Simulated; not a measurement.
A plane-wave DFT run (scalar-relativistic PAW potentials unless the input names others): input and command.

```yaml
crystal:
  lattice:
    - [-1.6999125429, 1.6999125429, 2.9622077342]
    - [1.6999125429, -1.6999125429, 2.9622077342]
    - [1.6999125429, 1.6999125429, -2.9622077342]
  atoms:
    - { symbol: Ag, position: [0.0, 0.0, 0.0] }
    - { symbol: B, position: [0.6369353225, 0.6369353225, 0.0] }
    - { symbol: B, position: [0.3630646775, 0.3630646775, 0.0] }
basis:
  ecutwfc: 420
kpoints:
  mp_grid: { grid: [20, 20, 20] }
hamiltonian:
  xc: pbe
scf:
  occupations: { method: gaussian, width: 0.1 }
  NELM: 0.3
  max_iter: 50
output:
  forces: true
  eigenvalues: true
  stress: true
relax:
  adjacent_minimum: "off"
  f_tol: 0.01
  max_steps: 80
  cell: { stress_tol: 0.05 }
```

```bash
dft run input.yaml --threads 1 --pin off --max-ram 2560MiB --backend cpu --events-out ev --progress --plain --runs-dir out
```

Question: What will the program do with this input?

Answer: The program refuses it, because of a keyword of another program (scf.NELM: not typed → 0.3). Without that key it is accepted.

Abridged log:
```
Error: YAML parse error: error: line 18 column 3: unknown field `NELM`, expected one of max_iter, algorithm, n_extra_bands, self_checks, convergence, lower_state_search, omitted_lower_state_checks, lower_solution_reach, mixing, occupations, eigensolver, initial_density, exx
  --> <input>:18:3
   |
16 | scf:
17 |   occupations: { method: gaussian, width: 0.1 }
18 |   NELM: 0.3
   |   ^ unknown field `NELM`, expected one of max_iter, algorithm, n_extra_bands, self_checks, convergence, lower_state_search, omitted_lower_state_checks, lower_solution_reach, mixing, occupations, eigensolver, initial_density, exx
19 |   max_iter: 50
20 | output:
   |
```